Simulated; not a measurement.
Below is a relaxed structure of AsO2. The cell was found from a structure generator's guess, not taken from experiment.

Theory: DFT PBE, scalar-relativistic, plane waves, PAW. Cutoff 420 eV, Γ-centred mesh, Gaussian smearing, no spin polarisation.

```
CELL_PARAMETERS angstrom
4.84619 0.00000 0.00000
-0.63183 4.83608 0.00000
-2.00694 -0.52796 8.20323
ATOMIC_POSITIONS crystal
As 0.81674 0.48540 0.96727
As 0.53355 0.87743 0.50182
As 0.97082 0.96879 0.24753
As 0.06136 0.05951 0.76147
O 0.79124 0.20896 0.14881
O 0.07620 0.73034 0.12177
O 0.10502 0.30969 0.92216
O 0.87620 0.74993 0.78850
O 0.75690 0.77408 0.35123
O 0.30645 0.10945 0.37108
O 0.81931 0.16489 0.58876
O 0.38620 0.06153 0.72960
```

Energies over the elements count from the elements' standard structures at the same level (O₂ as a molecule), with no fitted energy shifts.

Problem. What space group does it have?

Solution. P1 (No. 1). Conventional cell: a = 4.846 Å, b = 4.877 Å, c = 8.462 Å, α = 91.8°, β = 103.7°, γ = 97.4°. As on its first site has 2 O at 1.84–1.86 Å and 2 O at 2.07–2.09 Å; As on its second site is surrounded by 3 O at 1.84–1.95 Å; As on its third site has 4 O at 1.68–1.76 Å; around O on its first site lie 1 As at 1.68 Å and 1 As at 2.09 Å; 8 more sites not described.

Problem. How far does it lie from the elements in energy?

Solution. −1.100 eV/atom. Whether it is stable depends on the other phases of the system, which aren't compared here.

Problem. Is it a metal?

Solution. No, the gap on the 6×6×4 mesh is 3.32 eV.

The last run used a 6×6×4 mesh (in the run's order of axes) for its 12-atom cell and Gaussian smearing of 0.02 eV. Kohn–Sham gaps at this level usually fall short of measured ones. The reference form of As is held partly by dispersion forces, which this level lacks. This cell was reached by moving the atoms of another relaxed cell at random and relaxing again, last within the group found; it had no such test of its own.

Wall-clock times with 12 atoms in the input, where recorded: PBE single point, 24 s; PBE cell relaxation (2 runs), 9.6 to 11 min each. They ran on one thread of Arm Neoverse V1. Launch command: `dft run input.yaml --threads 1 --pin off --max-ram 2560MiB --backend cpu --events-out ev --progress --plain --runs-dir out`. The times give a sense of scale, and aren't a controlled comparison. The hosts were shared with other jobs. The program was a development build.
